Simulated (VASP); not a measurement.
# Co (R-3m) in VASP: a series of runs, part 2 of 3

VASP 6.6.1. The steps go on from the part before.

### 3 Single point, PBEsol, collinear spin, typed start

This run uses another cell than the first one, of 12.60 Å³/atom, 1.217 times its volume.

INCAR reads:

```
SYSTEM = Co
  ALGO = Normal
  EDIFF = 1E-7
  ENCUT = 520
  GGA = PS
  ISIF = 2
  ISMEAR = 0
  ISPIN = 2
  LASPH = .TRUE.
  LCHARG = .FALSE.
  LMAXMIX = 4
  LORBIT = 11
  LREAL = .FALSE.
  LWAVE = .FALSE.
  MAGMOM = 3 3 3
  NBANDS = 24
  NELM = 150
  PREC = Accurate
  SIGMA = 0.1
```

KPOINTS reads:

```
k-points
0
G
  9 9 9
  0 0 0
```

POSCAR reads:

```
Co
1.0
    1.3117743877      0.7573532958      6.3397233053
   -1.3117743877      0.7573532958      6.3397233053
    0.0000000000     -1.5147065918      6.3397233053
Co
3
Direct
    0.0000000000      0.0000000000      0.0000000000
    0.2222200000      0.2222200000      0.2222200000
    0.7777800000      0.7777800000      0.7777800000
```

Potentials or basis: VASP PAW PBE potentials, release 64 (Co).

Launch:

```
cat potpaw_PBE.64/Co/POTCAR > POTCAR
mpirun -np 1 vasp_std > vasp.out
```

OUTCAR:

```text
SYSTEM = Co
   EDIFF = 1E-7
   ENCUT = 520
   GGA = PS
   ISIF = 2
   ISMEAR = 0
   ISPIN = 2
   LASPH = .TRUE.
   LORBIT = 11
   LREAL = .FALSE.
   NELM = 150
   PREC = Accurate

 ion  position               nearest neighbor table
   1  0.000  0.000  0.000-   3 2.60   3 2.60   2 2.60   2 2.60   3 2.60   2 2.60
   2  0.222  0.222  0.222-   3 2.60   3 2.60   3 2.60   1 2.60   1 2.60   1 2.60
   3  0.778  0.778  0.778-   2 2.60   2 2.60   2 2.60   1 2.60   1 2.60   1 2.60

  LATTYP: Found a trigonal (rhomboedric) cell.
 ALAT       =     6.5181613701
 COS(alpha) =     0.9189975651
[... 1521 lines left out ...]
  energy-cutoff  :      520.00
  volume of cell :       37.79
      direct lattice vectors                 reciprocal lattice vectors
     1.311774388  0.757353296  6.339723305     0.381163106  0.220064622  0.052578530
    -1.311774388  0.757353296  6.339723305    -0.381163106  0.220064622  0.052578530
     0.000000000 -1.514706592  6.339723305     0.000000000 -0.440129244  0.052578530

 POSITION                                       TOTAL-FORCE (eV/Angst)
 -----------------------------------------------------------------------------------
      0.00000      0.00000      0.00000        -0.000000      0.000000      0.000000
      0.00000     -0.00000      4.22644         0.000000      0.000000     -0.020740
      0.00000     -0.00000     14.79273         0.000000     -0.000000      0.020740
 -----------------------------------------------------------------------------------
    total drift:                                0.000000     -0.000000      0.000000

  FREE ENERGIE OF THE ION-ELECTRON SYSTEM (eV)
  ---------------------------------------------------
  free  energy   TOTEN  =       -22.4218522005 eV

  energy  without entropy=      -22.4016294692  energy(sigma->0) =      -22.41174083

 total charge

# of ion       s       p       d       tot
------------------------------------------
    1        0.436   0.411   7.169   8.017
    2        0.435   0.412   7.169   8.016
    3        0.435   0.412   7.169   8.016
--------------------------------------------------
tot          1.307   1.234  21.507  24.048

 magnetization (x)

# of ion       s       p       d       tot
------------------------------------------
    1       -0.011  -0.043   1.851   1.797
    2       -0.010  -0.043   1.855   1.802
    3       -0.010  -0.043   1.855   1.802
--------------------------------------------------
tot         -0.031  -0.129   5.561   5.401
```

stdout:

```text
POSCAR found type information on POSCAR Co
 POSCAR found :  1 types and       3 ions
 scaLAPACK will be used
 -----------------------------------------------------------------------------
|                                                                             |
|                                                                             |
|     You enforced a specific xc type in the INCAR file but a different       |
|     I HOPE YOU KNOW WHAT YOU ARE DOING!                                     |
|                                                                             |
 -----------------------------------------------------------------------------

 LDA part: xc-table for (Slater+PW92), standard interpolation
 POSCAR, INCAR and KPOINTS ok, starting setup
 FFT: planning ... GRIDC
 FFT: planning ... GRID_SOFT
 FFT: planning ... GRID
 WAVECAR not read
 entering main loop
```

Run time: 13 min. Hardware: 1 thread of Intel Xeon Platinum 8375C at 2.90GHz (Ice Lake), shared host; peak memory 0.45 GiB.

What came out:

```
Free energy                                           : -22.4219 eV
Pressure                                              : -29.0 GPa
Largest force                                         : 0.021 eV/Å
Band gap on the k mesh                                : none (metal or under the smearing width)
Net moment                                            : 5.29 μB per cell
Site moments                                          : Co +1.80 μB
Valence electrons inside the program's atomic spheres : Co 8.02
```

Forces in eV/Å, atoms in the order of the input:
```
Co   0.000  0.000  0.000
Co   0.000  0.000 -0.021
Co   0.000  0.000  0.021
```

Caveat: the pressure on the cell as given is tens of GPa; the PAW data sets were made with another functional, which shifts forces and pressure a little.

### 4 Single point, PBEsol, collinear spin, typed start

This run uses another cell than the first one: it holds 2 atoms, not 3.

INCAR reads:

```
PREC     = Accurate       # precision mode
ENCUT    = 520            # plane-wave cutoff, eV
EDIFF    = 1E-6           # SCF threshold, eV
ISMEAR   = 0              # smearing method
SIGMA    = 0.1            # smearing width, eV
LREAL    = F              # projectors in reciprocal space
LASPH    = T              # aspherical terms in the spheres
NELM     = 150            # most SCF steps
ALGO     = Normal         # electronic algorithm
ISIF     = 2              # what is computed and relaxed
LWAVE    = F              # write WAVECAR
LCHARG   = T              # write CHGCAR
ISPIN    = 2              # spin polarisation
MAGMOM   = 3 3            # initial moments
LORBIT   = 11             # projections on sites
LMAXMIX  = 4              # l up to which the mixer works
GGA      = PS             # functional
LELF     = T              # ELF
LVHAR    = T            
NBANDS   = 20             # bands
```

KPOINTS reads:

```
regular mesh
0
Gamma
  8 8 8
```

POSCAR reads:

```
Co
1.0
   -2.1687425347      2.1687425347      1.1830890865
    2.1687425347     -2.1687425347      1.1830890865
    2.1687425347      2.1687425347     -1.1830890865
Co
2
Direct
    0.0000000000      0.0000000000      0.0000000000
    0.7500000000      0.2500000000      0.5000000000
```

Launch:

```
cat potpaw_PBE.64/Co/POTCAR > POTCAR
mpirun -np 1 vasp_std > vasp.out
```

It took 16 s on 1 thread of Intel Xeon 6975P-C (Granite Rapids), shared host; peak memory 0.17 GiB.

Results (log left out):

```yaml
Free_energy: -14.2906 eV
Pressure: 6.1 GPa
Band_gap_on_the_k_mesh: none (metal or under the smearing width)
Net_moment: 3.42 μB per cell
Site_moments: Co +1.71 μB
Valence_electrons_inside_the_program's_atomic_spheres: Co 8.35
```

Stress tensor (GPa, compression positive):
```
8.32 0.00 0.00
0.00 8.32 0.00
0.00 0.00 1.75
```

Levels at points of the mesh, in eV from the Fermi level:
Spin up:
| k point | band 8 | band 9 | band 10 | band 11 | band 12 | band 13 | band 14 | band 15 |
| --- | --- | --- | --- | --- | --- | --- | --- | --- |
| (0.00, 0.00, 0.00) | -1.65 | -1.65 | -0.78 | 0.11 | 6.29 | 6.29 | 12.59 | 14.32 |
| (0.50, 0.00, 0.00) | -1.60 | -0.86 | -0.74 | 1.16 | 4.64 | 8.02 | 8.40 | 12.54 |
| (0.50, 0.50, 0.00) | -1.90 | -1.19 | -1.19 | -0.91 | -0.91 | 12.68 | 12.68 | 15.22 |
| (0.50, 0.50, 0.50) | -1.56 | -1.49 | -1.49 | -1.29 | -1.29 | 4.82 | 4.82 | 20.19 |
Spin down:
```csv
k point,band 3,band 4,band 5,band 6,band 7,band 8,band 9,band 10,band 11,band 12
"(0.00, 0.00, 0.00)",-3.02,-2.60,-2.05,0.20,0.20,0.24,0.24,1.38,1.81,6.53
"(0.50, 0.00, 0.00)",-2.73,-2.33,-0.88,-0.82,-0.80,0.41,0.88,0.93,2.42,5.70
"(0.50, 0.50, 0.00)",-2.47,-2.47,-1.70,-1.70,-0.16,-0.16,0.71,0.71,0.95,0.95
"(0.50, 0.50, 0.50)",-2.11,-2.11,-1.21,-1.21,-0.08,-0.08,0.39,0.39,0.44,0.44
```

Caveat: the k mesh is coarse (spacing up to 0.38 Å⁻¹), so the values aren't converged; the PAW data sets were made with another functional, which shifts forces and pressure a little.

### 5 Single point, PBEsol

This run uses another cell than the first one: it holds 2 atoms, not 3.

INCAR reads:

```
ALGO = Normal
EDIFF = 1E-6
ENCUT = 520
GGA = PS
ISIF = 2
ISMEAR = 0
LASPH = T
LCHARG = F
LREAL = F
LWAVE = F
NBANDS = 16
NELM = 100
PREC = Accurate
SIGMA = 0.1
```

KPOINTS reads:

```
k-points
0
Gamma
  6 6 6
```

POSCAR reads:

```
Co
1.0
    0.0000000000      2.4205250217      2.4205250217
    2.4205250217      0.0000000000      2.4205250217
    2.4205250217      2.4205250217      0.0000000000
Co
2
Direct
    0.5000000000      0.5000000000      0.5000000000
    0.7500000000      0.7500000000      0.7500000000
```

Potentials or basis: VASP PAW PBE potentials, release 64 (Co).

Launch:

```
cat potpaw_PBE.64/Co/POTCAR > POTCAR
mpirun -np 1 vasp_std > vasp.out
```

OUTCAR:

```text
EDIFF = 1E-6
   ENCUT = 520
   GGA = PS
   ISIF = 2
   ISMEAR = 0
   LASPH = T
   LREAL = F
   NELM = 100
   PREC = Accurate

 ion  position               nearest neighbor table
   1  0.500  0.500  0.500-   2 2.10   2 2.10   2 2.10   2 2.10
   2  0.750  0.750  0.750-   1 2.10   1 2.10   1 2.10   1 2.10

  LATTYP: Found a face centered cubic cell.
 ALAT       =     4.8410500434

  Lattice vectors:

 A1 = (   0.0000000000,   2.4205250217,   2.4205250217)
 A2 = (   2.4205250217,   0.0000000000,   2.4205250217)
 A3 = (   2.4205250217,   2.4205250217,   0.0000000000)

Analysis of symmetry for initial positions (statically):
=====================================================================
 Subroutine PRICEL returns:
 Original cell was already a primitive cell.

 Routine SETGRP: Setting up the symmetry group for a
 face centered cubic supercell.

 Subroutine GETGRP returns: Found 48 space group operations
 (whereof 24 operations were pure point group operations)
 out of a pool of 48 trial point group operations.

The static configuration has the point symmetry T_d .
 The point group associated with its full space group is O_h .

[... 153 lines left out ...]

 E-fermi :   6.7244     XC(G=0): -11.7863

 val. band max:        6.6690286451   @ k =   0.5000   0.3333   0.1667
 cond. band min:       6.7435575468   @ k =  -0.1667   0.1667   0.0000
 fundamental gap:      0.0745289017
 Fermi energy:         6.7243581241

 k-point     1 :       0.0000    0.0000    0.0000
  band No.  band energies     occupation
      1      -0.4681      2.00000
      2       3.4927      2.00000
      3       3.4927      2.00000
      4       3.6752      2.00000
      5       3.6752      2.00000
      6       3.6752      2.00000
[... 281 lines left out ...]
      3       3.9674      2.00000
      4       3.9674      2.00000
      5       4.6089      2.00000
      6       4.6089      2.00000
[... 8 lines left out ...]
     15      20.1874      0.00000
     16      20.1874      0.00000

------------------------ aborting loop because EDIFF is reached ----------------------------------------

  FORCE on cell =-STRESS in cart. coord.  units (eV):
  Direction    XX          YY          ZZ          XY          YZ          ZX
  --------------------------------------------------------------------------------------
  -------------------------------------------------------------------------------------
  Total       -0.2509160     -0.2509160     -0.2509160     -0.0000000      0.0000000     -0.0000000
  in kB      -14.1736021    -14.1736021    -14.1736021     -0.0000000      0.0000000     -0.0000000
  external PRESSURE =     -14.1736021 kB  Pullay stress =       0.0000000 kB

 VOLUME and BASIS-vectors are now :
 -----------------------------------------------------------------------------
  energy-cutoff  :      520.00
  volume of cell :       28.36
      direct lattice vectors                 reciprocal lattice vectors
     0.000000000  2.420525022  2.420525022    -0.206566755  0.206566755  0.206566755
     2.420525022  0.000000000  2.420525022     0.206566755 -0.206566755  0.206566755
     2.420525022  2.420525022  0.000000000     0.206566755  0.206566755 -0.206566755

 POSITION                                       TOTAL-FORCE (eV/Angst)
 -----------------------------------------------------------------------------------
      2.42053      2.42053      2.42053         0.000000      0.000000      0.000000
      3.63079      3.63079      3.63079        -0.000000     -0.000000     -0.000000
 -----------------------------------------------------------------------------------
    total drift:                                0.000000      0.000000      0.000000

  FREE ENERGIE OF THE ION-ELECTRON SYSTEM (eV)
  ---------------------------------------------------
  free  energy   TOTEN  =       -12.6627039364 eV

  energy  without entropy=      -12.6442008699  energy(sigma->0) =      -12.65345240
```

OSZICAR:

```text
N       E                     dE             d eps       ncg     rms          rms(c)
DAV:   1     0.856136871069E+02    0.85614E+02   -0.84749E+03   512   0.144E+03
DAV:   2    -0.118878656859E+02   -0.97502E+02   -0.88203E+02   512   0.232E+02
DAV:   3    -0.145684583873E+02   -0.26806E+01   -0.26357E+01   624   0.559E+01
DAV:   4    -0.146064775708E+02   -0.38019E-01   -0.38011E-01   720   0.528E+00
DAV:   5    -0.146066695708E+02   -0.19200E-03   -0.19200E-03   640   0.423E-01    0.126E+01
DAV:   6    -0.135370591302E+02    0.10696E+01   -0.16451E+01   592   0.725E+01    0.699E+00
DAV:   7    -0.126890215712E+02    0.84804E+00   -0.32036E+00   600   0.314E+01    0.152E+00
DAV:   8    -0.126686409044E+02    0.20381E-01   -0.23673E-02   568   0.137E+00    0.698E-01
DAV:   9    -0.126627091882E+02    0.59317E-02   -0.56784E-03   720   0.116E+00    0.102E-01
DAV:  10    -0.126627018960E+02    0.72922E-05   -0.23498E-04   616   0.195E-01    0.299E-02
DAV:  11    -0.126627041224E+02   -0.22264E-05   -0.52918E-06   608   0.180E-02    0.208E-03
DAV:  12    -0.126627039364E+02    0.18598E-06   -0.12992E-07   328   0.490E-03
   1 F= -.12662704E+02 E0= -.12653452E+02  d E =-.185031E-01
```

stdout:

```text
POSCAR found type information on POSCAR Co
 POSCAR found :  1 types and       2 ions
 scaLAPACK will be used
 -----------------------------------------------------------------------------
|                                                                             |
|                                                                             |
|     You enforced a specific xc type in the INCAR file but a different       |
|     I HOPE YOU KNOW WHAT YOU ARE DOING!                                     |
|                                                                             |
 -----------------------------------------------------------------------------

 LDA part: xc-table for (Slater+PW92), standard interpolation
 POSCAR, INCAR and KPOINTS ok, starting setup
 FFT: planning ... GRIDC
 FFT: planning ... GRID_SOFT
 FFT: planning ... GRID
 WAVECAR not read
 entering main loop
```

Wall time 5.1 s (1 thread of Intel Xeon 6975P-C (Granite Rapids), shared host); peak memory 0.15 GiB.

What came out:

```
Free energy            : -12.6627 eV
Pressure               : -1.4 GPa
Band gap on the k mesh : none (metal or under the smearing width)
```

Levels at points of the mesh, in eV from the Fermi level:
| k point | band 5 | band 6 | band 7 | band 8 | band 9 | band 10 | band 11 | band 12 | band 13 | band 14 |
| --- | --- | --- | --- | --- | --- | --- | --- | --- | --- | --- |
| (0.00, 0.00, 0.00) | -3.05 | -3.05 | -1.13 | -1.13 | -1.13 | 0.31 | 0.31 | 13.72 | 13.72 | 13.72 |
| (0.50, 0.00, 0.00) | -3.06 | -3.06 | -1.63 | -0.62 | -0.62 | 0.08 | 0.08 | 1.56 | 10.06 | 10.06 |
| (0.50, 0.50, 0.00) | -2.10 | -2.10 | -1.42 | -1.42 | 0.26 | 0.26 | 1.93 | 1.93 | 4.98 | 4.98 |

Caveat: the k mesh is coarse (spacing up to 0.37 Å⁻¹), so the values aren't converged; the PAW data sets were made with another functional, which shifts forces and pressure a little; the run has no spin polarisation.

[end of part 2 of 3]
